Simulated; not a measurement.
An input:

```yaml
crystal:
  lattice:
    - [-2.1130786272, 2.1130786272, 2.1130786272]
    - [2.1130786272, -2.1130786272, 2.1130786272]
    - [2.1130786272, 2.1130786272, -2.1130786272]
  atoms:
    - { symbol: Yb, position: [0.0, 0.0, 0.0] }
hamiltonian:
  xc: rpbe
  pseudopotentials:
    kind: paw
    paw:
      Yb: "pseudopotentials/Yb.paw"
basis:
  ecutwfc: 420
  fft_grid_basis: typed
kpoints:
  mp_grid: { grid: [17, 17, 17], shift: [0, 0, 0] }
magnetization:
  spin_polarized: false
scf:
  occupations: { method: fermi_dirac, width: 0.1 }
output:
  write_density: true
  write_potential: true
  elf: true
  volumetric_format: npy
```

Output

```
Engine: dft, x86_64-unknown-linux-gnu
Pseudopotentials: kind: paw
Pseudopotential: Yb, paw, valence charge 24, recommended cutoff 420 eV (normal) 
Functional definition: RPBE
  parameter kappa = 0.804
  parameter beta = 0.06672455060314922
  exchange = rpbe_x(kappa = kappa, mu = beta*pi^2/3)
  correlation = pbe_c(beta = beta)
Crystal: 1 atoms, lattice volume = 37.740 Å³
Basis set: ecut = 420 eV, 683 PW (Γ)
Bands: 16, of which v1, the nominal top of the filled ones, is band 12 counted from 1 (11 counted from 0)
Symmetry: 48 space group operations
Space group: Im-3m (ITA 229), of the structure as read, at distance tolerance 3.4e-5 Å
k-points: 165 of 4913
Non-local potential: Yb, projectors of the file, l = 0: 3, l = 1: 2, l = 2: 2, l = 3: 3
PAW form: soft (Blöchl's): semilocal exchange-correlation on the pseudo side does not see the compensation charge
PAW frozen core: Yb, regenerated for the run's functional, and the local potential with it (the file was generated under x = pbe(κ = 0.804, μ = 0.2195149727645171), c = pbe(β = 0.06672455060314922))
PAW one-centre angular grid: Yb, 590 points (default); XC on 64 Gauss nodes
Initial density: superposition of atomic densities (neutral atoms: chi_scale 0, normalization atom), corrected by the library's trained network
Initial wavefunctions: pseudopotential atomic-orbital guess
Functional: x = rpbe, c = pbe(β = 0.06672455060314922)
SCF iter   1: F=—  HF=-13807.243405 eV  |F-HF|=—  |Δ(HF+E_count)|=         —  Δρ=1.09e-2  dr2=3.94e-2  ethr=1.77e-3  ⟨swp⟩=5.2  Hψ=12769  notcnv=0
SCF iter   2: F=—  HF=-13807.231598 eV  |F-HF|=—  |Δ(HF+E_count)|=   1.18e-2  Δρ=4.74e-3  dr2=7.72e-3  ethr=1.64e-4  ⟨swp⟩=2.0  Hψ=5911  notcnv=0
SCF iter   3: F=—  HF=-13807.229876 eV  |F-HF|=—  |Δ(HF+E_count)|=   1.72e-3  Δρ=2.48e-3  dr2=2.31e-3  ethr=3.21e-5  ⟨swp⟩=1.1  Hψ=2653  notcnv=0
SCF iter   4: F=—  HF=-13807.229421 eV  |F-HF|=—  |Δ(HF+E_count)|=   4.55e-4  Δρ=4.02e-4  dr2=3.67e-5  ethr=9.61e-6  ⟨swp⟩=2.9  Hψ=4722  notcnv=0
SCF iter   5: F=—  HF=-13807.229473 eV  |F-HF|=—  |Δ(HF+E_count)|=   5.15e-5  Δρ=1.46e-4  dr2=8.44e-6  ethr=1.53e-7  ⟨swp⟩=2.4  Hψ=4490  notcnv=0
SCF iter   6: F=—  HF=-13807.229478 eV  |F-HF|=—  |Δ(HF+E_count)|=   4.99e-6  Δρ=5.43e-5  dr2=1.66e-6  ethr=3.52e-8  ⟨swp⟩=2.0  Hψ=4003  notcnv=0
SCF iter   7: F=—  HF=-13807.229477 eV  |F-HF|=—  |Δ(HF+E_count)|=   1.66e-7  Δρ=1.07e-5  dr2=2.89e-8  ethr=4.17e-10  ⟨swp⟩=4.0  Hψ=12014  notcnv=0
SCF iter   8: F=-13807.229477 eV  HF=-13807.229477 eV  |F-HF|=5.64e-11  |Δ(HF+E_count)|=   1.86e-9  Δρ=1.83e-6  dr2=5.41e-10  ethr=1.21e-10  ⟨swp⟩=3.3  Hψ=7654  notcnv=0
SCF 1 converged in 8 iterations: F = -13807.229477 eV  dr2 = 5.41e-10
SCF converged after 8 iterations
Free energy (F): -13807.229477 eV
Harris-Foulkes:  -13807.229477 eV  (|F-HF|=5.64e-11)
Internal energy: -13807.147237 eV  (E = F + TS)
E sigma→0 (E₀):  -13807.188357 eV
Entropy (-TS):   -0.082240 eV (-82.240 meV/atom)
Fermi energy:    10.197809 eV
--- Per-component energies (eV) ---
  E_band       = -14.570468
  E_kinetic    = 352.919872
  E_local      = -6386.762190  (includes V_loc(G=0)·N_el)
  E_nonlocal   = 549.970159
  E_hartree    = 2777.429312
  E_xc         = -163.007680
  E_vxc        = -202.326702  (∫ρ·V_xc dr)
  E_paw        = -7366.396909  (= ΣΔE_a)
  E_vpaw       = 116.771585  (= ΣTr[D̂ρ^β])
  E_aug_tail   = 0.000003  (compensation charges beyond the density's cutoff)
  E_ewald      = -3571.153764
  E_core_change = -0.146039  (= ΣΔE_core)
  E_smearing   = -0.082240  (= −TS)
  E_closure    = -0.000000  (closes the sum)
  Σ components = -13807.229477   (vs F -13807.229477, Δ=0.00e0)
--- Band table (eV; the first three rows and the last of 165) ---
  k-point 0: bands = ["-41.5950", "-13.8187", "-13.8187", "-13.8187", "5.1446", "9.6164", "9.6164", "9.6164", "9.7275", "9.7275", "9.7275", "9.7519", "13.0989", "13.0989", "13.0989", "14.8903"]
  k-point 1: bands = ["-41.5945", "-13.8287", "-13.8219", "-13.8187", "5.2255", "9.6170", "9.6174", "9.6185", "9.7250", "9.7262", "9.7265", "9.7481", "13.0283", "13.0585", "13.1819", "14.7756"]
  k-point 2: bands = ["-41.5931", "-13.8574", "-13.8313", "-13.8187", "5.4642", "9.6186", "9.6197", "9.6248", "9.7181", "9.7213", "9.7230", "9.7404", "12.8373", "12.8927", "13.4279", "14.5693"]
  k-point 164: bands = ["-41.5697", "-14.0244", "-14.0227", "-14.0227", "9.6170", "9.6484", "9.6509", "9.6509", "9.6882", "9.7367", "9.7367", "9.7549", "9.8239", "14.8992", "14.9182", "14.9182"]
```

Cost: the run behind this took 1.7 s of wall time on 2 threads of Intel Xeon 6975P-C (Granite Rapids). The host was shared, so the time is rough. The program was a development build.
